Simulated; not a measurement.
CsH built on the CsCl prototype, relaxed with r2SCAN, was run under altered settings. All numbers are computed, without spin polarisation but where a row says otherwise.

```xyz
2
Lattice="3.8131 0.0000 0.0000 0.0000 3.8131 0.0000 0.0000 0.0000 3.8131" Properties=species:S:1:pos:R:3 pbc="T T T"
Cs    0.0000    0.0000    0.0000
H     1.9065    1.9065    1.9065
```

The base run's other keys:
```yaml
kpoints:
  mp_grid: { grid: [4, 4, 4] }
hamiltonian:
  xc: hse06
scf:
  occupations: { method: fixed }
  n_extra_bands: 4
```

It takes 9 iterations with 1045 plane waves at 420 eV and 10 k points, and leaves a mean stress of +0.21 GPa. The gap over this mesh is 3.621 eV.

Outcomes, with energy and stress as changes against the base:

| setting | outcome | ΔF (meV/atom) | Δ mean stress (GPa) | gap on the mesh (eV) | iterations |
| --- | --- | --- | --- | --- | --- |
| scf.exx.max_outer_iter: 1 | refused | – | – | – | – |
| PBE hybrid, exx coeff 0.75, omega 0.2078 1/Å | converged | – | -0.5 | 5.618 | 15 |
| PBE hybrid, exx coeff 0.2, unscreened | converged | – | 0.0 | 3.978 | 9 |
| PBE hybrid, exx coeff 0.4, omega 0.3 1/Å | converged | – | -0.1 | 3.871 | 10 |
| accuracy: low | converged | 0.0 | 0.0 | 3.621 | 9 |

A dash marks a value that wasn't obtained or can't be compared. Stress is positive in compression.

- scf.exx.max_outer_iter: 1. The program doesn't start. Error: invalid value for `scf.exx.max_outer_iter`: an exchange loop that starts behind the semilocal warm-up accepts no state before cycle 2, and this deck runs one: type 2 or more, or drop the key
- PBE hybrid, exx coeff 0.75, omega 0.2078 1/Å. That is 75 % exact exchange, screened with ω = 0.2078 1/Å, against HSE06's 25 % screened at 0.208 1/Å. The mean stress moves by -0.5 GPa and the gap on the mesh by +1.997 eV (to 5.618). Totals of different functionals aren't comparable.
- PBE hybrid, exx coeff 0.2, unscreened. That is 20 % exact exchange, at all ranges, against HSE06's 25 % screened at 0.208 1/Å. The mean stress moves by 0.0 GPa and the gap on the mesh by +0.357 eV (to 3.978). Totals of different functionals aren't comparable.
- PBE hybrid, exx coeff 0.4, omega 0.3 1/Å. That is 40 % exact exchange, screened with ω = 0.3 1/Å, against HSE06's 25 % screened at 0.208 1/Å. The mean stress moves by -0.1 GPa and the gap on the mesh by +0.250 eV (to 3.871). Totals of different functionals aren't comparable.

Within 1 meV an atom, 0.1 GPa and 0.005 eV of the base stay: accuracy: low.

Spin-orbit coupling is left out.

The stress of a hybrid is loosely converged in these runs.

The meshes of the hybrids are coarse, so their gaps aren't converged to the digits shown.

Timing: 5 of the runs behind this (inputs of 2 atoms) took 5.8 to 7.2 s of wall time each (median 6 s), on 4 threads (processor not recorded). Of these: HSE06 single point, 5.9 s. Launch command: `dft run input.yaml --threads 4 --pin off --max-ram 3686MiB --backend cpu --events-out ev --progress --plain --runs-dir out`. The program was a development build.
